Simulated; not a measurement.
The elements of this relaxed trial crystal are hidden behind letters.

```
lattice vectors (Å)
   2.8545    0.0000    0.0000
   0.0000    2.8545    0.0000
   0.0000    0.0000   11.4375
fractional positions
X 0.0000 0.0000 0.8746
X 0.0000 0.0000 0.1254
X 0.0000 0.0000 0.3764
X 0.0000 0.0000 0.6236
Z 0.5000 0.5000 0.5000
Q 0.5000 0.5000 0.0000
Q 0.5000 0.5000 0.2484
Q 0.5000 0.5000 0.7516
```

Method: DFT PBE, scalar-relativistic, plane waves, PAW. Plane waves to 420 eV, a 14×14×4 mesh through Γ for the 8-atom cell and 0.10 eV Gaussian smearing; collinear spin.

```
Space group                                : P4/mmm (No. 123)
Conventional cell                          : a = 2.855 Å, c = 11.438 Å
Volume per atom                            : 11.65 Å³
Density                                    : 6.07 g/cm³
Energy over the elements                   : −0.53 eV/atom
Gap on the 14×14×4 mesh of the 8-atom cell : 0 eV (a metal)
Net moment per atom                        : 0.04 μB
```

Energies are uncorrected and count from the elements' standard states at the same level.

Problem. X is a p-block element of period 3, Z is a d-block element of period 4 and Q is a d-block element of period 4. Which elements are they?

Solution. X = Al, Z = Fe, Q = Co, so the formula is Al4FeCo3. Density times volume gives a mean mass of 6.07 × 11.65/1.6605 = 42.6 u per atom, and this set has 42.6 u. Around Al on its first site lie 8 Co at 2.46–2.48 Å and 6 Al at 2.85–2.87 Å; Fe has 8 Al at 2.46 Å, 4 Fe at 2.85 Å and 2 Co at 2.88 Å; around Co on a site of symmetry 4/mmm lie 8 Al at 2.48 Å and 6 Co at 2.84–2.85 Å; 2 more sites not described. Other sets within the hints have nearly the same mass, so mass alone doesn't settle it; this one was computed.

The magnetic state reached may not be the lowest. Symmetry constrained the relaxation, so the result can be a saddle point. Another cell of Al4FeCo3 relaxed alike but without spin, in Im-3m, lies 13 meV/atom lower, so this cell isn't the stable form at this level.

Wall times with 8 atoms in the input, where recorded: PBE single point, 77 s; PBE cell relaxation (3 runs), 64 s to 9.3 min each. They ran on one thread of Intel Xeon Platinum 8259CL (Skylake/Cascade Lake). Launch command: `dft run input.yaml --threads 1 --pin off --max-ram 2560MiB --backend cpu --events-out ev --progress --plain --runs-dir out`. This isn't a like-for-like benchmark. The hosts were shared, so the times are rough. The program was a development build.
